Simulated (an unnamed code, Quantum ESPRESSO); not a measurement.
# Charging graphene, 2 layers, AB stacking, part 2 of 4

Aim: potential against charge for graphene, 2 layers, AB stacking facing a metal electrode, and the capacitance that follows.

Quantum ESPRESSO 7.5; plane-wave DFT, PBE, GBRV ultrasoft pseudopotentials; geometry by the unnamed code with PAW datasets.

So far: The structure; Geometry from the unnamed code.

**3. Ground state: charge -0.0158 e**

ESM with bc3 puts vacuum below and a metal electrode at the cell's upper end, z = c/2, which holds the counter charge and sets the zero of potential. tot_charge counts missing electrons, so a negative value adds electrons. The energies and forces that the log prints for charged cells are not used here.

Level of this step: plane-wave DFT, PBE, GBRV ultrasoft pseudopotentials (Quantum ESPRESSO 7.5).

Input file q0.in:

```
&control
  prefix = 'q0'
  outdir = './out'
  pseudo_dir = './pseudo'
  calculation = 'scf'
  tprnfor = .true.
/
&system
  ibrav = 0
  nat = 4
  ntyp = 1
  ecutwfc = 40
  ecutrho = 200
  occupations = 'smearing'
  smearing = 'fd'
  degauss = 0.004
  assume_isolated = 'esm'
  esm_bc = 'bc3'
  tot_charge = -0.0158
/
&electrons
  conv_thr = 1e-08
  mixing_beta = 0.4
  electron_maxstep = 120
  mixing_mode = 'local-TF'
/
ATOMIC_SPECIES
  C   12.0110  c_pbe_v1.2.uspp.F.UPF
CELL_PARAMETERS angstrom
  2.46562744061257 0.00000000000000 -0.00000000000000
  -1.23281372030628 2.13529599983849 -0.00000000000000
  -0.00000000000000 -0.00000000000000 19.30000000000000
ATOMIC_POSITIONS crystal
  C   0.666666666667 0.333333333333 0.067619371624
  C   0.333333333333 0.666666666667 0.067578318657
  C   -0.000000000000 -0.000000000000 0.243302510358
  C   0.666666666667 0.333333333333 0.243261457757
K_POINTS automatic
  36 36 1 0 0 0
```

Started as:

```sh
OMP_NUM_THREADS=1 mpirun -n 4 pw.x -nk 4 -in q0.in > q0.out
```

The log of the run:

```text
Program PWSCF v.7.5 starts
[citation notice left out]

     Parallel version (MPI & OpenMP), running on       4 processor cores
     Number of MPI processes:                 4
     Threads/MPI process:                     1

     MPI processes distributed on     1 nodes
[...]
Current dimensions of program PWSCF are:
     Max number of different atomic species (ntypx) = 10
     Max number of k-points (npk) =  40000
     Max angular momentum in pseudopotentials (lmaxx) =  4
     Message from routine setup:
     using ibrav=0 with symmetry is DISCOURAGED, use correct ibrav instead

     K-points division:     npool     =       4
     Subspace diagonalization in iterative solution of the eigenvalue problem:
     a serial algorithm will be used

     G-vector sticks info
     --------------------
     sticks:   dense  smooth     PW     G-vecs:    dense   smooth      PW
     Sum         301     241     85                32793    23475    4415

     Using Slab Decomposition

     bravais-lattice index     =            0
     lattice parameter (alat)  =       4.6594  a.u.
     unit-cell volume          =     685.7084 (a.u.)^3
     number of atoms/cell      =            4
     number of atomic types    =            1
     number of electrons       =        16.02
     number of Kohn-Sham states=           12
     kinetic-energy cutoff     =      40.0000  Ry
     charge density cutoff     =     200.0000  Ry
     scf convergence threshold =      1.0E-08
     mixing beta               =       0.4000
     number of iterations used =            8  local-TF  mixing
     Exchange-correlation= SLA  PW   PBE  PBE
                           (   1   4   3   4   0   0   0)

     Effective Screening Medium Method
     =================================
     Boundary Conditions: Vacuum-Slab-Metal
     total charge in unit cell        =  -0.0158
     grid points for fit at edges     =        4

     celldm(1)=   4.659361  celldm(2)=   0.000000  celldm(3)=   0.000000
     celldm(4)=   0.000000  celldm(5)=   0.000000  celldm(6)=   0.000000

     crystal axes: (cart. coord. in units of alat)
               a(1) = (   1.000000   0.000000  -0.000000 )
               a(2) = (  -0.500000   0.866025  -0.000000 )
               a(3) = (  -0.000000  -0.000000   7.827622 )

     reciprocal axes: (cart. coord. in units 2 pi/alat)
               b(1) = (  1.000000  0.577350  0.000000 )
               b(2) = (  0.000000  1.154701  0.000000 )
               b(3) = (  0.000000  0.000000  0.127753 )

     PseudoPot. # 1 for C  read from file:
     ./pseudo/c_pbe_v1.2.uspp.F.UPF
     Pseudo is Ultrasoft + core correction, Zval =  4.0
     Generated by new atomic code, or converted to UPF format
     Using radial grid of  721 points,  4 beta functions with:
                l(1) =   0
                l(2) =   0
                l(3) =   1
                l(4) =   1
     Q(r) pseudized with  8 coefficients,  rinner =    1.100   1.100   1.100

     atomic species   valence    mass     pseudopotential
     C                 4.00    12.01100     C ( 1.00)

      6 Sym. Ops. (no inversion) found

   Cartesian axes

     site n.     atom                  positions (alat units)
         1        C      tau(   1) = (   0.5000000   0.2886751   0.5292989  )
         2        C      tau(   2) = (  -0.0000000   0.5773503   0.5289775  )
         3        C      tau(   3) = (   0.0000000  -0.0000000   1.9044801  )
         4        C      tau(   4) = (   0.5000000   0.2886751   1.9041588  )

     number of k points=   127  Fermi-Dirac smearing, width (Ry)=  0.0040

     Number of k-points >= 100: set verbosity='high' to print them.

     Dense  grid:    32793 G-vectors     FFT dimensions: (  24,  24, 180)

     Smooth grid:    23475 G-vectors     FFT dimensions: (  20,  20, 150)

     Initial potential from superposition of free atoms

     starting charge      15.9998, renormalised to      16.0158

     negative rho (up, down):  3.604E-04 0.000E+00
     Starting wfcs are   16 randomized atomic wfcs

     Self-consistent Calculation

     iteration #  1     ecut=    40.00 Ry     beta= 0.40
     Davidson diagonalization with overlap
     ethr =  1.00E-02,  avg # of iterations =  3.5

     Threshold (ethr) on eigenvalues was too large:
     Diagonalizing with lowered threshold

     Davidson diagonalization with overlap
     ethr =  9.78E-04,  avg # of iterations =  5.8

     negative rho (up, down):  5.918E-07 0.000E+00

     total energy              =     -46.04636055 Ry
     estimated scf accuracy    <       0.32240299 Ry

     iteration #  2     ecut=    40.00 Ry     beta= 0.40
[...]
total energy              =     -45.93653814 Ry
     estimated scf accuracy    <       0.19935130 Ry

     iteration #  3     ecut=    40.00 Ry     beta= 0.40
[...]
total energy              =     -45.95612428 Ry
     estimated scf accuracy    <       0.02027081 Ry

     iteration #  4     ecut=    40.00 Ry     beta= 0.40
[...]
c_bands:  3 eigenvalues not converged
     c_bands:  2 eigenvalues not converged
     c_bands:  3 eigenvalues not converged
     c_bands:  3 eigenvalues not converged
     c_bands:  2 eigenvalues not converged
     c_bands:  2 eigenvalues not converged
     c_bands:  2 eigenvalues not converged
     c_bands:  2 eigenvalues not converged
     c_bands:  2 eigenvalues not converged
     c_bands:  2 eigenvalues not converged
     c_bands:  4 eigenvalues not converged
     c_bands:  3 eigenvalues not converged
     c_bands:  3 eigenvalues not converged
     c_bands:  2 eigenvalues not converged
     c_bands:  2 eigenvalues not converged
     c_bands:  3 eigenvalues not converged
[...]
total energy              =     -45.96896599 Ry
     estimated scf accuracy    <       0.01060289 Ry

     iteration #  5     ecut=    40.00 Ry     beta= 0.40
[...]
c_bands:  1 eigenvalues not converged
     c_bands:  3 eigenvalues not converged
     c_bands:  1 eigenvalues not converged
     c_bands:  1 eigenvalues not converged
     c_bands:  3 eigenvalues not converged
     c_bands:  2 eigenvalues not converged
[...]
c_bands:  1 eigenvalues not converged
     c_bands:  2 eigenvalues not converged
     c_bands:  2 eigenvalues not converged
     c_bands:  2 eigenvalues not converged
     c_bands:  1 eigenvalues not converged
     c_bands:  2 eigenvalues not converged
     c_bands:  2 eigenvalues not converged
     c_bands:  2 eigenvalues not converged
     c_bands:  1 eigenvalues not converged
     c_bands:  2 eigenvalues not converged
     c_bands:  1 eigenvalues not converged
     c_bands:  1 eigenvalues not converged
     c_bands:  2 eigenvalues not converged
     c_bands:  2 eigenvalues not converged
     c_bands:  2 eigenvalues not converged
     c_bands:  2 eigenvalues not converged
     c_bands:  1 eigenvalues not converged
     c_bands:  2 eigenvalues not converged
     c_bands:  2 eigenvalues not converged
[...]
negative rho (up, down):  1.684E-04 0.000E+00

[...]
total energy              =     -45.96541500 Ry
     estimated scf accuracy    <       0.00379123 Ry

     iteration # 12     ecut=    40.00 Ry     beta= 0.40
[...]
c_bands:  2 eigenvalues not converged
     c_bands:  1 eigenvalues not converged
     c_bands:  1 eigenvalues not converged
     c_bands:  1 eigenvalues not converged
     c_bands:  2 eigenvalues not converged
     c_bands:  2 eigenvalues not converged
     c_bands:  1 eigenvalues not converged
     c_bands:  2 eigenvalues not converged
     c_bands:  1 eigenvalues not converged
     c_bands:  1 eigenvalues not converged
     c_bands:  1 eigenvalues not converged
     c_bands:  1 eigenvalues not converged
[...]
negative rho (up, down):  2.799E-04 0.000E+00

[...]
total energy              =     -45.96546363 Ry
     estimated scf accuracy    <       0.00453211 Ry

     iteration # 13     ecut=    40.00 Ry     beta= 0.40
[...]
c_bands:  1 eigenvalues not converged
     c_bands:  1 eigenvalues not converged
     c_bands:  1 eigenvalues not converged
[...]
negative rho (up, down):  1.621E-03 0.000E+00

[...]
total energy              =     -45.96259055 Ry
     estimated scf accuracy    <       0.00420502 Ry

     iteration # 14     ecut=    40.00 Ry     beta= 0.40
[...]
c_bands:  1 eigenvalues not converged
     c_bands:  2 eigenvalues not converged
     c_bands:  1 eigenvalues not converged
     c_bands:  1 eigenvalues not converged
     c_bands:  1 eigenvalues not converged
     c_bands:  1 eigenvalues not converged
     c_bands:  1 eigenvalues not converged
     c_bands:  1 eigenvalues not converged
     c_bands:  1 eigenvalues not converged
     c_bands:  1 eigenvalues not converged
[...]
negative rho (up, down):  2.335E-03 0.000E+00

[...]
total energy              =     -45.95853548 Ry
     estimated scf accuracy    <       0.00220784 Ry

[...]
iteration # 20     ecut=    40.00 Ry     beta= 0.40
[...]
c_bands:  1 eigenvalues not converged
     c_bands:  1 eigenvalues not converged
     c_bands:  2 eigenvalues not converged
     c_bands:  1 eigenvalues not converged
     c_bands:  1 eigenvalues not converged
     c_bands:  2 eigenvalues not converged
     c_bands:  1 eigenvalues not converged
     c_bands:  1 eigenvalues not converged
     c_bands:  1 eigenvalues not converged
     c_bands:  1 eigenvalues not converged
     c_bands:  2 eigenvalues not converged
[...]
negative rho (up, down):  2.514E-04 0.000E+00

[...]
total energy              =     -45.96322769 Ry
     estimated scf accuracy    <       0.00000453 Ry

     iteration # 21     ecut=    40.00 Ry     beta= 0.40
[...]
c_bands:  2 eigenvalues not converged
     c_bands:  1 eigenvalues not converged
     c_bands:  1 eigenvalues not converged
     c_bands:  2 eigenvalues not converged
     c_bands:  1 eigenvalues not converged
     c_bands:  2 eigenvalues not converged
[...]
negative rho (up, down):  1.402E-04 0.000E+00

[...]
total energy              =     -45.96340846 Ry
     estimated scf accuracy    <       0.00000690 Ry

     iteration # 22     ecut=    40.00 Ry     beta= 0.40
[...]
c_bands:  2 eigenvalues not converged
     c_bands:  2 eigenvalues not converged
[...]
negative rho (up, down):  1.354E-04 0.000E+00

[...]
total energy              =     -45.96347573 Ry
     estimated scf accuracy    <       0.00000098 Ry

     iteration # 23     ecut=    40.00 Ry     beta= 0.40
[...]
c_bands:  1 eigenvalues not converged
     c_bands:  2 eigenvalues not converged
[...]
negative rho (up, down):  1.354E-04 0.000E+00

[...]
total energy              =     -45.96347149 Ry
     estimated scf accuracy    <       0.00000036 Ry

     iteration # 24     ecut=    40.00 Ry     beta= 0.40
[...]
c_bands:  2 eigenvalues not converged
[...]
negative rho (up, down):  1.257E-04 0.000E+00

[...]
total energy              =     -45.96348047 Ry
     estimated scf accuracy    <       0.00000005 Ry

     iteration # 25     ecut=    40.00 Ry     beta= 0.40
[...]
c_bands:  1 eigenvalues not converged
     c_bands:  1 eigenvalues not converged
     c_bands:  2 eigenvalues not converged
[...]
negative rho (up, down):  1.157E-04 0.000E+00

[...]
total energy              =     -45.96345363 Ry
     estimated scf accuracy    <       0.00000002 Ry

     iteration # 26     ecut=    40.00 Ry     beta= 0.40
[...]
c_bands:  1 eigenvalues not converged
     c_bands:  2 eigenvalues not converged
[...]
negative rho (up, down):  1.202E-04 0.000E+00

[...]
total energy              =     -45.96346082 Ry
     estimated scf accuracy    <       0.00000001 Ry

     iteration # 27     ecut=    40.00 Ry     beta= 0.40
[...]
c_bands:  2 eigenvalues not converged
[...]
negative rho (up, down):  1.260E-04 0.000E+00

[...]
End of self-consistent calculation

     Number of k-points >= 100: set verbosity='high' to print the bands.

     the Fermi energy is    -1.7651 ev

!    total energy              =     -45.96345584 Ry
     estimated scf accuracy    <          3.2E-09 Ry
     smearing contrib. (-TS)   =      -0.00006378 Ry
     internal energy E=F+TS    =     -45.96339206 Ry

     The total energy is F=E-TS. E is the sum of the following terms:
     one-electron contribution =   -3662.22063539 Ry
     hartree contribution      =    1833.71625235 Ry
     xc contribution           =     -14.55062374 Ry
     ewald contribution        =    1797.09161472 Ry

     convergence has been achieved in  27 iterations

     negative rho (up, down):  1.260E-04 0.000E+00

     Forces acting on atoms (cartesian axes, Ry/au):

     atom    1 type  1   force =     0.00000000    0.00000000   -0.00229649
     atom    2 type  1   force =     0.00000000    0.00000000   -0.00168977
     atom    3 type  1   force =     0.00000000    0.00000000    0.00188473
     atom    4 type  1   force =     0.00000000    0.00000000    0.00223464

     Total force =     0.004084     Total SCF correction =     0.000191

[...]
=------------------------------------------------------------------------------=
   JOB DONE.
=------------------------------------------------------------------------------=
[...]
```

Read from the output:

- Fermi energy: -1.765 eV
- vacuum line at the lower end of the cell, over the Fermi level: 4.060 eV
- slope of the potential above: -0.5435 eV/Å
- vacuum line at the upper end of the cell, over the Fermi level: 1.765 eV

Electrostatic potential energy of an electron; zero at the Fermi level. Potential energy, planar mean against z:

| z (Å) | potential energy, planar mean (eV) |
| --- | --- |
| -9.5 | 4.06 |
| -9.0 | 4.06 |
| -8.5 | 4.06 |
| -8.0 | 4.06 |
| -7.5 | 4.06 |
| -7.0 | 4.06 |
| -6.5 | 4.06 |
| -6.0 | 4.06 |
| -5.5 | 4.06 |
| -5.0 | 4.06 |
| -4.5 | 4.06 |
| -4.0 | 4.06 |
| -3.5 | 4.06 |
| -3.0 | 4.06 |
| -2.5 | 4.06 |
| -2.0 | 4.06 |
| -1.5 | 4.06 |
| -1.0 | 4.03 |
| -0.5 | 3.91 |
| 0.0 | 3.24 |
| 0.5 | -0.615 |
| 1.0 | -18.9 |
| 1.5 | -24.4 |
| 2.0 | -2.87 |
| 2.5 | 2.73 |
| 3.0 | 3.53 |
| 3.5 | 2.65 |
| 4.0 | -2.95 |
| 4.5 | -24.7 |
| 5.0 | -19.3 |
| 5.5 | -0.935 |
| 6.0 | 2.86 |
| 6.5 | 3.31 |
| 7.0 | 3.17 |
| 7.5 | 2.93 |
| 8.0 | 2.66 |
| 8.5 | 2.39 |
| 9.0 | 2.12 |
| 9.5 | 1.85 |

The run needed 27 iterations to bring the estimated error under 1e-08 Ry.

Inside the slab this potential holds the local part of the pseudopotentials, which can be repulsive at the nuclei; only its value in the vacuum has a meaning of its own.

Gauss's law asks for a slope of 180.95 q/A = -0.543 eV/Å in the gap; the run gives -0.544.

**4. Self-consistent run: charge -0.0079 e**

The charge is stepped; where the run before has converged, its density is the start.

q1.in, as its differences from the input of step 3:

```diff
@@ -1,3 +1,3 @@
 &control
-  prefix = 'q0'
+  prefix = 'q1'
   outdir = './out'
@@ -18,3 +18,3 @@
   esm_bc = 'bc3'
-  tot_charge = -0.0158
+  tot_charge = -0.0079
 /
@@ -25,2 +25,3 @@
   mixing_mode = 'local-TF'
+  startingpot = 'file'
 /
```

Started as:

```sh
cp -r out/q0.save out/q1.save
OMP_NUM_THREADS=1 mpirun -n 4 pw.x -nk 4 -in q1.in > q1.out
```

The log of the run:

```text
[banner, memory and clock lines left out]
Program PWSCF v.7.5 starts
[...]
Message from routine setup:
[...]
number of electrons       =        16.01
     number of Kohn-Sham states=           12
     kinetic-energy cutoff     =      40.0000  Ry
     charge density cutoff     =     200.0000  Ry
[...]
number of k points=   127  Fermi-Dirac smearing, width (Ry)=  0.0040
[...]
Dense  grid:    32793 G-vectors     FFT dimensions: (  24,  24, 180)
[...]
The initial density is read from file :
[...]
negative rho (up, down):  1.260E-04 0.000E+00
     Starting wfcs are   16 randomized atomic wfcs
[...]
negative rho (up, down):  1.141E-04 0.000E+00
[...]
estimated scf accuracy    <       0.00096349 Ry
[...]
negative rho (up, down):  1.813E-04 0.000E+00
[...]
estimated scf accuracy    <       0.00076872 Ry
[...]
negative rho (up, down):  1.203E-04 0.000E+00
[...]
estimated scf accuracy    <       0.00017850 Ry
[...]
negative rho (up, down):  3.021E-05 0.000E+00
[...]
estimated scf accuracy    <       0.00013080 Ry
[...]
negative rho (up, down):  2.198E-05 0.000E+00
[...]
estimated scf accuracy    <       0.00011164 Ry
[...]
negative rho (up, down):  2.237E-05 0.000E+00
[...]
estimated scf accuracy    <       0.00002310 Ry
[...]
negative rho (up, down):  8.324E-05 0.000E+00
[...]
estimated scf accuracy    <       0.00000997 Ry
[...]
negative rho (up, down):  6.668E-05 0.000E+00
[...]
estimated scf accuracy    <       0.00000162 Ry
[...]
negative rho (up, down):  9.954E-05 0.000E+00
[...]
estimated scf accuracy    <       0.00000054 Ry
[...]
negative rho (up, down):  1.207E-04 0.000E+00
[...]
estimated scf accuracy    <       0.00000015 Ry
[...]
negative rho (up, down):  1.214E-04 0.000E+00
[...]
estimated scf accuracy    <       0.00000022 Ry
[...]
negative rho (up, down):  1.319E-04 0.000E+00
[...]
estimated scf accuracy    <       0.00000006 Ry
[...]
negative rho (up, down):  1.299E-04 0.000E+00
[...]
estimated scf accuracy    <       0.00000002 Ry
[...]
negative rho (up, down):  1.287E-04 0.000E+00
[...]
estimated scf accuracy    <       0.00000005 Ry
[...]
negative rho (up, down):  1.275E-04 0.000E+00
[...]
the Fermi energy is    -2.9179 ev
!    total energy              =     -45.96209416 Ry
     estimated scf accuracy    <          5.2E-09 Ry
     smearing contrib. (-TS)   =      -0.00004915 Ry
     internal energy E=F+TS    =     -45.96204501 Ry
[...]
one-electron contribution =   -3660.94285859 Ry
     hartree contribution      =    1832.43449029 Ry
     xc contribution           =     -14.54529143 Ry
     ewald contribution        =    1797.09161472 Ry
     convergence has been achieved in  15 iterations
     negative rho (up, down):  1.275E-04 0.000E+00
[...]
Total force =     0.004093     Total SCF correction =     0.000303
[...]
```

Numbers from this step:

| Quantity | Value |
| --- | --- |
| Fermi energy | -2.918 eV |
| vacuum line at the lower end of the cell, over the Fermi level | 4.086 eV |
| slope of the potential above | -0.2717 eV/Å |
| vacuum line at the upper end of the cell, over the Fermi level | 2.918 eV |

The electrode's potential over the Fermi level goes from 1.765 to 2.918 eV, the far face's from 4.060 to 4.086 eV.

[end of part 2 of 4]

[Logs are printed without paths, hosts, clocks, repeated set-up lines and the standing remarks that a program may print on its own settings, such as how far it seeks lower states.]

[Hosts, paths, dates, database ids (printed as entryN), source tags and the programs' standing remarks are cut or masked in the printed files.]

[Maps of the electrostatic potential energy from the unnamed code leave out the sawtooth potential of an applied field or a dipole correction, so their vacuum need not be flat; planar profiles and work functions include it.]
